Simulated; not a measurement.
Level of theory: DFT PBE, scalar-relativistic, plane waves, PAW. All cells share a 420 eV cutoff and Γ-centred k meshes spaced about 0.3 Å⁻¹ or finer (0.25 for metals, 2π included). These runs have no spin polarisation.

A search over trial structures of CoSi3 gave this relaxed cell.

```yaml
crystal:
  lattice:
    - [1.98812, -5.31090, 0.00000]
    - [1.98812, 5.31090, 0.00000]
    - [0.00000, 0.00000, 2.57472]
  atoms:
    - { symbol: Co, position: [0.00000, 0.00000, 0.00000] }
    - { symbol: Si, position: [0.50000, 0.50000, 0.50000] }
    - { symbol: Si, position: [0.18840, 0.81160, 0.50000] }
    - { symbol: Si, position: [0.81160, 0.18840, 0.50000] }
```

Wave vectors count in units of this cell's reciprocal vectors.

Task: Is it a true minimum?

Result: No. The phonons on a 2×2×4 q mesh of the computed 4-atom cell go imaginary, to 101i cm⁻¹ at q = (0.00, 0.00, -0.50). (Phonon run: 10×10×16 k mesh, Gaussian smearing of 0.10 eV.) With atoms moved at random and symmetry off, it falls by 5 meV/atom into C222_1 (No. 20). Conventional cell: a = 4.069 Å, b = 10.541 Å, c = 5.109 Å. Co has 6 Si at 2.24–2.39 Å, 2 Co at 2.59 Å and 2 Si at 2.59 Å; around Si on its first site lie 2 Co at 2.24 Å, 2 Co at 2.59 Å and 4 Si at 2.59–2.71 Å; Si on its second site has 2 Co at 2.39 Å, 2 Si at 2.40 Å, 2 Si at 2.55 Å and 2 Si at 2.71 Å; around Si on its third site lie 2 Co at 2.37 Å, 2 Si at 2.40 Å and 2 Si at 2.55 Å.

```cif
data_structure
_symmetry_space_group_name_H-M 'C222_1'
_symmetry_Int_Tables_number 20
_cell_length_a 4.0688
_cell_length_b 10.5414
_cell_length_c 5.1092
_cell_angle_alpha 90.000
_cell_angle_beta 90.000
_cell_angle_gamma 90.000
_cell_volume 219.14
loop_
_atom_site_label
_atom_site_type_symbol
_atom_site_symmetry_multiplicity
_atom_site_Wyckoff_symbol
_atom_site_fract_x
_atom_site_fract_y
_atom_site_fract_z
_atom_site_occupancy
Co1 Co 4 a 0.55142 0.00000 0.50000 1
Si1 Si 4 b 0.00000 0.97943 0.25000 1
Si2 Si 4 b 0.50000 0.80976 0.25000 1
Si3 Si 4 b 0.50000 0.81185 0.75000 1
```

Spin polarisation was left out, though Co can carry moments; a magnetic state may lie lower. Phonons of metals hang on the k mesh and the smearing.

Wall time of the runs, where recorded: PBE cell relaxation (2 runs, 4 to 8 atoms), 52 s to 4.3 min each on one thread; PBE phonon run, 21 min on 3 threads. They ran on AMD EPYC 7R43 (Zen 3). Launch command of the longest: `dft run input.yaml --threads 3 --pin off --max-ram 7680MiB --backend cpu --events-out ev --progress --plain --runs-dir out`. Each time covers all that its run computed. The hosts were shared with other jobs. The program was a development build.
